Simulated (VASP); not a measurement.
Wanted: the native input for a VASP 6.6.1 run.

```yaml
Task: single point
Functional: PBE
Potentials_or_basis: VASP PAW PBE potentials, release 64 (Rh_pv, Bi_d)
Cutoff: 520 eV
k_mesh: 9 × 9 × 9
Occupations: fermi-dirac, width 0.05 eV
Spin: no spin polarisation
Dipole_correction: no
Further_INCAR_settings: ALGO = Normal; EDIFF = 1e-06; NBANDS = 22
```

The structure of BiRh lies in POSCAR:

```
BiRh
1.0
    0.0000000000      3.0531315903      3.0531315903
    3.0531315903      0.0000000000      3.0531315903
    3.0531315903      3.0531315903      0.0000000000
Rh Bi
1 1
Direct
    0.0000000000      0.0000000000      0.0000000000
    0.2500000000      0.2500000000      0.2500000000
```

Measurements of this composition are mostly on another form, of space group No. 194.

The cell isn't the ideal one: cell and atoms relaxed from a first guess.

These files were run (other wordings do the same):

INCAR

```
SYSTEM = BiRh
ALGO     = Normal         ! electronic algorithm
EDIFF    = 1E-6           ! SCF threshold, eV
ENCUT    = 520            ! plane-wave cutoff, eV
GGA      = PE             ! functional
ISIF     = 2              ! what is computed and relaxed
ISMEAR   = -1             ! smearing method
LASPH    = .True.         ! aspherical terms in the spheres
LCHARG   = .False.        ! write CHGCAR
LREAL    = .False.        ! projectors in reciprocal space
LWAVE    = .False.        ! write WAVECAR
NBANDS   = 22             ! bands
NELM     = 100            ! most SCF steps
PREC     = Accurate       ! precision mode
SIGMA    = 0.05           ! smearing width, eV
```

KPOINTS

```
k-points
0
Gamma
  9 9 9
  0 0 0
```

Potentials or basis: VASP PAW PBE potentials, release 64 (Rh_pv, Bi_d).

Command:

```sh
$ cat potpaw_PBE.64/Rh_pv/POTCAR potpaw_PBE.64/Bi_d/POTCAR > POTCAR
$ mpirun -np 1 vasp_std > vasp.out
```

It gave:

The pressure is 0.0 GPa. The band gap on the k mesh is none (metal or under the smearing width).

Caveat: spin-orbit coupling is left out, which moves the levels of the heavy elements.

Wall time 13 s on 1 thread of Intel(R) Xeon(R) 6975P-C (Granite Rapids) (shared host), peak memory 0.19 GiB.
